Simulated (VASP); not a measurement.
## LiBr: single point with HSE06

LiBr:

```xyz
2
Lattice="3.5196 0.0000 0.0000 0.0000 3.5196 0.0000 0.0000 0.0000 3.5196" Properties=species:S:1:pos:R:3 pbc="T T T"
Li    0.0000    0.0000    0.0000
Br    1.7598    1.7598    1.7598
```

The cell was built by a generator and needn't be a form met in nature.

- Program: VASP 6.6.1
- Task: single point
- Functional: HSE06
- Potentials or basis: VASP PAW PBE potentials, release 64 (Li_sv, Br)
- Cutoff: 520 eV
- k mesh: 4 × 4 × 4
- Occupations: gaussian, width 0.01 eV
- Spin: no spin polarisation

```json
{
 "Band gap on the k mesh": "4.15 eV, indirect (least direct gap 4.95 eV)"
}
```

Levels at points of the mesh, in eV from the valence-band top:
```tsv
k point	band 3	band 4	band 5	band 6	band 7	band 8
(0.00, 0.00, 0.00)	-0.93	-0.93	-0.93	4.15	8.51	8.51
(0.50, 0.00, 0.00)	-4.27	-0.40	-0.40	5.78	9.45	9.88
(0.50, 0.50, 0.00)	-3.58	-3.58	0.00	4.95	9.90	9.90
(0.50, 0.50, 0.50)	-2.71	-2.71	-2.71	5.21	5.21	5.21
```

Wall time 2.5 min on 1 thread of AMD EPYC 7R13 Processor (Zen 3) (shared host), peak memory 0.23 GiB.

Caveat: the k mesh is coarse (spacing up to 0.45 Å⁻¹), so the values aren't converged, least of all with exact exchange. A k mesh can miss the band edges.
